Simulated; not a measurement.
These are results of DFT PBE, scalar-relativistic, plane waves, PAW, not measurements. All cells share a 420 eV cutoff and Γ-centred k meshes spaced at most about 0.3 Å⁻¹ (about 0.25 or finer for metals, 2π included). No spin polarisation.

Each guess is relaxed in cell and atoms at zero pressure, on a coarse mesh first where it starts far from rest and then on a converged one. The steps can't lower the symmetry of the start, but it can rise. Energies are static (0 K, no zero-point motion).

Two unrelaxed guesses for Sc₂BSb₃:

Guess 1.

```
CELL_PARAMETERS angstrom
-3.23957 3.23957 2.42029
3.23957 -3.23957 2.42029
3.23957 3.23957 -2.42029
ATOMIC_POSITIONS crystal
Sc 0.50000 0.00000 0.50000
Sc 0.00000 0.50000 0.50000
B 0.50000 0.50000 0.00000
Sb 0.00000 0.00000 0.00000
Sb 0.75000 0.25000 0.50000
Sb 0.25000 0.75000 0.50000
```

Guess 2.

```
CELL_PARAMETERS angstrom
3.72404 0.00000 0.00000
0.00000 3.72404 0.00000
0.00000 0.00000 8.35247
ATOMIC_POSITIONS crystal
Sc 0.50000 0.00000 0.73448
Sc 0.00000 0.50000 0.26552
B 0.50000 0.50000 0.00000
Sb 0.50000 0.00000 0.38616
Sb 0.00000 0.50000 0.61384
Sb 0.00000 0.00000 0.00000
```

Task: Where do they end, and which end is lower?

Result: Guess 2 ends lower, by 0.57 eV/atom. Guess 1: I4/mmm at 16.9 Å³/atom → I4/mmm at 27.7 Å³/atom; Guess 2: P-4m2 at 19.3 Å³/atom → P-4m2 at 20.8 Å³/atom. The shortest distance is 2.68 Å (Sc–B and Sc–Sb) in the end of guess 1 and 2.63 Å (B–Sb) in the end of guess 2. End of guess 1. Conventional cell: a = 5.352 Å, c = 11.588 Å. Sc has 2 B at 2.68 Å, 2 Sb at 2.68 Å and 2 Sb at 2.90 Å; around B lie 4 Sc at 2.68 Å; Sb on a site of symmetry 4/mmm is surrounded by 4 Sc at 2.68 Å; 1 more site not described. End of guess 2. Conventional cell: a = 3.714 Å, c = 9.049 Å. Sc has 2 B at 2.88 Å, 6 Sb at 2.88–2.98 Å, 1 Sb at 3.24 Å and 4 Sc at 3.71 Å; B is surrounded by 4 Sb at 2.63 Å and 4 Sc at 2.88 Å; Sb on a site of symmetry 2mm has 4 Sc at 2.98 Å, 4 Sb at 3.21 Å and 1 Sc at 3.24 Å; 1 more site not described.

Ends held by symmetry can be saddle points. Neither end is the lowest form computed: that has space group P3m1 (No. 156) and lies 116 meV/atom below the better end. These runs have no spin–orbit coupling, which can matter for Sb. Some candidate types were left out of the draw beforehand, so a known form may be missing.
